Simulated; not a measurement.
# Notes on LaCoO3

```
O La Co
1.0
     3.87079    0.00000    0.00000
     0.00000    3.87079    0.00000
     0.00000    0.00000    3.87079
O La Co
3 1 1
Direct
  0.50000 0.50000 0.00000
  0.00000 0.50000 0.50000
  0.50000 0.00000 0.50000
  0.00000 0.00000 0.00000
  0.50000 0.50000 0.50000
```

Single point with PBE, spin-orbit coupling. Cutoff 420 eV, PAW datasets, 6×6×6 Γ-centred k mesh, gaussian filling (width 0.0109 eV).

Magnetic state (reached from a saved solution, and it need not be the lowest): Co5 along (-0.57, 0.58, -0.58).

Charges: Bader charges in e: La +2.10, Co +1.38, O -1.16. In the mean La gives up most and O takes most.
Electronic structure: It is a metal, with about 4.2 states/eV a cell as the mean within 0.25 eV of the Fermi level, mostly Co d (74 %) and O p (21 %).
Stress: The pressure is -6.4 GPa (compression positive), so with the atoms held at these fractions the cell would first shrink.
Formation energy: -2.17 eV an atom against the elements' usual phases (free molecules for gases, crystals otherwise, with no correction for O₂ or N₂), so it is bound against them; other compounds may still compete. Relaxing would lower it.
Moments: Co5 0.90 μB of spin moment in Bader basins; net size 0.94 μB a cell.

Origin: a known structure type with other elements, at an estimated volume, so it need not be a known compound. Caveats: semilocal functionals often miss the gap of such magnets; the SCF threshold is loose for a stress.

The run behind this (5 atoms in its input) took 4 min of wall time on 2 threads (processor not recorded). The program was a development build.
